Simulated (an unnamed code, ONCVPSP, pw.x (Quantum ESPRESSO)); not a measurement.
**Pa (Z = 91): does the ONCV potential hold in the solid?**

```
Element                 : Pa
Generator               : ONCVPSP 4.0.1.1 (patched build)
Type                    : optimised norm-conserving Vanderbilt (ONCV)
Functional              : PBE
Relativity              : scalar-relativistic
Frozen core             : [Xe] 4f14 5d10
Valence charge          : 13
Reference configuration : 5f2 6s2 6p6 6d1 7s2
Partial waves           : 6s+7s: rc 2.80 bohr, ncon 4, nbas 7, qcut 4.9 1/bohr, 2 projectors; 6p: rc 2.75 bohr, ncon 4, nbas 7, qcut 4.5 1/bohr, 2 projectors, debl 2.1 Ha; 6d: rc 3.00 bohr, ncon 4, nbas 9, qcut 3 1/bohr, 1 projector; 5f: rc 2.10 bohr, ncon 4, nbas 8, qcut 8.4 1/bohr, 2 projectors, debl 2 Ha
Local potential         : polynomial inside 1.90 bohr (lpopt 5, dvloc0 0 Ha)
Core correction         : Teter function, fcfact 3.75, rcfact 1.45
```

Atomic tests: cutoffs needed: 27 Ha and 30 Ha (the cutoffs (Ha) at which the residual kinetic energy of the hardest occupied pseudo-wave falls to 1 and 0.1 mHa per electron); ghost test: no bound ghost flagged; GHOST(+) flagged for s at 50.7 eV; configuration tests: 1 of 4 tests not solved or not reliable.

Crystal test: fcc Pa in pw.x 7.5, no spin, 12³ k-points, Fermi–Dirac smearing 0.01 Ry, cutoffs 70/280 Ry. The reference is all-electron LAPW (unnamed code) with the same functional, mesh and smearing; V0 and B0 come from Birch–Murnaghan fits to the pressures at five volumes. Errors are pseudo minus all-electron; Δ is the rms difference of the E(V) curves that follow from these fits, minima aligned, over ±6 % about the mean V0. Mesh and smearing are coarse, so the numbers serve the comparison and aren't converged zero-temperature values; the lattice is a test structure that the element need not adopt.

| V (Å³/atom) | P all-electron (GPa) | P pseudo (GPa) |
| --- | --- | --- |
| 23.947 | 6.09 | 6.46 |
| 24.577 | 3.20 | 3.58 |
| 25.207 | 0.66 | 1.03 |
| 25.837 | -1.58 | -1.22 |
| 26.467 | -3.55 | -3.20 |

All-electron: a0 = 4.665 Å (V0 = 25.38 Å³/atom), B0 = 92.7 GPa.

Pseudopotential: mean pressure error (GPa): +0.36; a0 (Å): 4.671; a0 error (%): +0.13; B0 error (%): -1.2; Δ (meV/atom): 2.0. Atomic configuration tests: 1 of 4 tests not solved or not reliable.

Question: At the middle volume, how do free energy and pressure move when the wave cutoff is lowered (ecutrho kept at four times it)?

Answer:

| cutoff (Ry) | shift of F (meV/atom) | shift of P (GPa) |
| --- | --- | --- |
| 32 | +2254.8 | -22.35 |
| 42 | +579.6 | -18.36 |
| 56 | +19.1 | -1.39 |

The run at the middle volume (72 k-points, 10 iterations) took about 55 s on one core of a shared host (Neoverse-N1, 64 threads, 124 GiB, load 57).
